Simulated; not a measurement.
Level of theory: DFT PBE, scalar-relativistic, plane waves, PAW. All cells share a 420 eV cutoff and Γ-centred k meshes spaced at most about 0.3 Å⁻¹ (about 0.25 or finer for metals, 2π included). No spin polarisation.

All energies are static (0 K, no zero-point motion).

Two forms of SiP₇ were relaxed alike.

A.

```xyz
8
Lattice="3.4632 1.9995 3.1932 -3.4632 1.9995 3.1932 0.0000 -3.9990 3.1932" Properties=species:S:1:pos:R:3 pbc="T T T"
Si    0.0000    0.0000    0.1591
P     1.7173   -0.9915    3.2411
P     0.0000    0.0000    5.2790
P    -1.7173   -0.9915    3.2411
P     0.0000    1.9830    3.2411
P    -1.7080    0.9861    2.1213
P     1.7080    0.9861    2.1213
P     0.0000   -1.9723    2.1213
```

B.

```xyz
8
Lattice="4.2551 0.0000 0.0000 0.0000 3.3859 0.0000 -0.4066 0.0000 10.5687" Properties=species:S:1:pos:R:3 pbc="T T T"
Si   -0.0419    0.0000    9.3880
P     2.4374    1.6929    0.9947
P     1.4832    1.6929    9.3810
P     3.9137    0.0000    1.0488
P     2.2215    0.0000    6.4137
P     1.5785    0.0000    4.2489
P     0.1023    1.6929    4.3139
P     3.6990    1.6929    6.4860
```

Question: Which form is favoured at zero pressure, and by what margin per atom?

Answer: A is lower, by 60 meV/atom. A has space group R3m (No. 160), 16.6 Å³/atom and no gap on its mesh; B has space group Pm (No. 6), 19.0 Å³/atom and no gap. Counting P atoms around Si (those within 1.25 times the shortest such distance or 1.15 times the sum of covalent radii; a plus sign parts nearer from farther groups), A has Si 3+3 and B has Si 3. A and B both hold P–P nets. Both come from invented guesses.

Weakly bound directions are ill-defined at this level, which has no dispersion term (Pm), and this can change margins and order among such cells. In R3m, Pm an odd number of electrons in the primitive cell allows no gap without spin; a larger cell or a magnetic state could open one. Cells relaxed within their symmetry can be saddle points.
